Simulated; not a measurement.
Formation energy of RuF₃ in the ReO3-type structure

Level of theory: DFT, PBE, scalar-relativistic, collinear spin; plane waves to 420 eV with PAW datasets, Γ-centred 8×8×8 mesh, 0.05 eV Gaussian smearing; PAW files: the program's generated set soft_2.

The start was a prototype's sites filled with these elements. The Crystallography Open Database lists the compound in space group R-3c, so this is a trial structure. The ideal cubic cell shuts out tilts of the octahedra, which such structures often take.

The structure is cubic, space group Pm-3m (No. 221). The conventional cell has a = 4.028 Å, b = 4.028 Å, c = 4.028 Å, α = 90.00°, β = 90.00°, γ = 90.00°. Ru (site symmetry m-3m) is surrounded by 6 F at 2.01 Å. F (site symmetry 4/mmm) has 2 Ru at 2.01 Å as nearest neighbours. (Neighbours are counted to 15 % beyond the shortest distance.)

The elements were computed in their standard states (gases as isolated molecules) with the same datasets, cutoff and functional. The compound's run is ferromagnetic, with site spin moments Ru 1.27; F 0.09 μB. Total energies depend on the potentials used, so only differences within one code and one set of settings carry meaning.

Energy of the relaxed cell (4 atoms, smearing extrapolated to zero): -8301.336 eV. Elements, in eV/atom: Ru -5878.688, F -805.594.

Problem. What is the formation energy?

Solution. [-8301.336 − (1 × -5878.688 + 3 × -805.594)] / 4 = -1.47 eV/atom, or -142 kJ per mole of atoms.

The value is for 0 K, without zero-point energy and without any correction for the binding of gas molecules. Uncorrected semilocal values for oxides, chalcogenides and halides often miss by tenths of an eV an atom. A negative value shows stability against the elements alone, not against other compounds or structures.

The equation of state at this level isn't smooth, a sign that the magnetic state shifts with volume and isn't converged in the mesh. The run wasn't fully tested for a lower electronic state. Site moments are of spin, integrated over atomic spheres. The moments were started parallel, and the real magnetic order may be another.

Timing: 8 of the runs behind this (inputs of 4 atoms) took 4 to 25 s of wall time each (median 5.5 s), on 2 threads of Arm Neoverse V2. Launch command: `dft run input.yaml --threads 2 --pin off --max-ram 2662MiB --backend cpu --events-out ev --progress --plain --runs-dir out`. The hosts were shared, so the times are rough. The program was a development build.
